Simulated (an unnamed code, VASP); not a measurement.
## Two plane-wave programs on MgSe

```
Mg Se
1.0
     0.00000    2.87992    2.87992
     2.87992    0.00000    2.87992
     2.87992    2.87992    0.00000
Mg Se
1 1
Cartesian
  0.0000 0.0000 0.0000
  2.8799 2.8799 2.8799
```

Change from the starting cell: hydrostatic strain +5.2%.

Alike in both runs: task single point; functional r2SCAN; k mesh 8 × 8 × 8; no spin polarisation.

|  | VASP | unnamed code |
| --- | --- | --- |
| version | VASP 6.6.1 | unnamed code |
| potentials or method | VASP PAW PBE potentials, release 64 (Mg, Se) | plane waves, PAW |
| plane-wave cutoff (eV) | 520 | 500 |
| occupations | gaussian, width 0.01 eV | fixed |
| valence electrons in the cell | 8 | 26 |

VASP gave:

```
gap on the k mesh at the Fermi level (eV) : 2.16
pressure (GPa)                            : -7.7
```

Question: Which values does the unnamed code return?

Answer: gap on the k mesh at the Fermi level (eV): 2.20; pressure (GPa): -7.4.

The two sets of potentials don't hold the same shells in valence.

Caveats: the PAW data sets were made with another functional, which shifts forces and pressure a little (VASP). A k mesh can miss the band edges.

Time and hardware:

|  | VASP | unnamed code |
| --- | --- | --- |
| wall time | not given | 2.9 s |
| run on | 1 core | 4 threads |
| processor | Intel Xeon Platinum 8488C (Sapphire Rapids) | not recorded |
| launch command | `mpirun -np 1 vasp_std > vasp.out` | `dft run input.yaml --threads 4 --pin off --max-ram 3686MiB --backend cpu --events-out ev --progress --plain --runs-dir out` |

Each run was timed once on a host shared with other jobs, which can slow it. A time includes anything else that the run computed. The unnamed code was a development build. These times show the scale of the cost.
